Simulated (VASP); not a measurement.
# Static calculation, FeF2

System: FeF$_{2}$, 6 atoms in the cell.

VASP input. INCAR
```
ISMEAR = -1
SIGMA = 0.05
ISIF = 2
METAGGA = R2SCAN
LASPH = .TRUE.
ISPIN = 2
MAGMOM = 1*4 1*-4 4*0
NBANDS = 41
LMAXMIX = 4
NELM = 200
LREAL = .FALSE.
EDIFF = 1E-8
ALGO = Normal
LMIXTAU = .TRUE.
PREC = Accurate
ENCUT = 520.0
ISTART = 1
ICHARG = 0
NELMIN = 4
LORBIT = 11
```

KPOINTS
```
mesh
0
Gamma
4 4 6
0 0 0
```

POSCAR
```
FeF2
1.0
     4.700000    0.000000    0.000000
     0.000000    4.700000    0.000000
     0.000000    0.000000    3.310000
Fe F
2 4
Direct
  0.000000 0.000000 0.000000
  0.500000 0.500000 0.500000
  0.300000 0.300000 0.000000
  0.700000 0.700000 0.000000
  0.800000 0.200000 0.500000
  0.200000 0.800000 0.500000
```

Potentials (PBE.64), in the order of POSCAR: Fe_pv F

The WAVECAR comes from an earlier, cheaper step on the same cell.

What the run gave

| Item | Value |
| --- | --- |
| Pressure | -1.60 GPa |
| Free energy TOTEN | -55.4392 eV |
| Energy (σ→0) | -55.4392 eV |
| Smearing term TS | 0.0 meV/atom |
| Net moment | 0.00 μB |
| Gap on the mesh | 1.22 eV |
| Valence electrons | 56 |
| Irreducible k-points | 24 |

| atom | Fx (eV/Å) | Fy (eV/Å) | Fz (eV/Å) | moment (μB) |
| --- | --- | --- | --- | --- |
| Fe1 | 0.000 | 0.000 | 0.000 | 3.68 |
| Fe2 | 0.000 | 0.000 | 0.000 | -3.68 |
| F3 | -0.012 | -0.012 | 0.000 | -0.01 |
| F4 | 0.012 | 0.012 | 0.000 | -0.01 |
| F5 | -0.012 | 0.012 | 0.000 | 0.01 |
| F6 | 0.012 | -0.012 | 0.000 | 0.01 |
Site moments are counted near each atom and needn't add up to the net moment.

Stress in kB (compression positive), XX YY ZZ XY YZ ZX:
```
-18.97  -18.97  -9.97  0.00  0.00  0.00
```

VASP prints the stress at a fixed plane-wave basis, so it holds the Pulay stress of this cutoff.

A gap read on the mesh is an upper bound of this method's gap, since the mesh can miss a band edge. The k-mesh is modest, so these values aren't fully converged in k. One magnetic order was tried; another may lie lower. Potentials made with PBE were used with another functional. Semilocal functionals give gaps that mostly lie well below measured ones.

The VASP run behind this (6 atoms in its input) took 1.8 min on one MPI rank (processor not recorded). Launch command: `vasp_std`. The host was shared with other jobs.
